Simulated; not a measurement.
Computed with an electronic-structure code, DFT PBE, scalar-relativistic, plane waves, PAW. All cells share a 420 eV cutoff and Γ-centred k meshes spaced at most about 0.3 Å⁻¹ (about 0.25 or finer for metals, 2π included). No spin polarisation.

Each guess is relaxed in cell and atoms at zero pressure, on a coarse mesh first where it starts far from rest and then on a converged one. The steps can't lower the symmetry of the start, but it can rise. Energies are static (0 K, no zero-point motion).

Two unrelaxed guesses for BaY₂Si₂:

A.

```
CELL_PARAMETERS angstrom
-2.19144 2.19144 5.84235
2.19144 -2.19144 5.84235
2.19144 2.19144 -5.84235
ATOMIC_POSITIONS crystal
Ba 0.00000 0.00000 0.00000
Y 0.75000 0.25000 0.50000
Y 0.25000 0.75000 0.50000
Si 0.37500 0.37500 0.00000
Si 0.62500 0.62500 0.00000
```

B.

```
CELL_PARAMETERS angstrom
4.38204 0.00000 0.00000
0.00000 4.38204 0.00000
0.00000 0.00000 5.79328
ATOMIC_POSITIONS crystal
Ba 0.00000 0.00000 0.00000
Y 0.50000 0.50000 0.72471
Y 0.50000 0.50000 0.27529
Si 0.50000 0.00000 0.50000
Si 0.00000 0.50000 0.50000
```

Question: Where do they end, and which end is lower?

Answer: A ends lower, by 0.38 eV/atom. A: I4/mmm at 22.4 Å³/atom → I4/mmm (ThCr2Si2 type) at 28.7 Å³/atom; B: P4/mmm at 22.2 Å³/atom → P4/mmm at 31.0 Å³/atom. Counting Si atoms around Ba and Y (those within 1.25 times the shortest such distance or 1.15 times the sum of covalent radii, 1.27 where that leaves under three; the shortest distance is added where it exceeds 1.18 times the sum of covalent radii), the end of A has Ba 8, Y 4 and the end of B has Ba 8 from 4.2 Å, Y 4. End of A. Conventional cell: a = 4.836 Å, c = 12.269 Å. Ba has 8 Si at 3.66 Å and 8 Y at 3.91 Å; around Y lie 4 Si at 2.98 Å, 4 Y at 3.42 Å and 4 Ba at 3.91 Å; around Si lie 1 Si at 2.64 Å, 4 Y at 2.98 Å and 4 Ba at 3.66 Å. End of B. Conventional cell: a = 4.702 Å, c = 7.018 Å. Ba has 8 Y at 3.82 Å and 8 Si at 4.22 Å; Y has 4 Si at 2.86 Å, 1 Y at 3.26 Å, 1 Y at 3.76 Å and 4 Ba at 3.82 Å; around Si lie 4 Y at 2.86 Å, 4 Si at 3.33 Å and 4 Ba at 4.22 Å.

Ends held by symmetry can be saddle points.
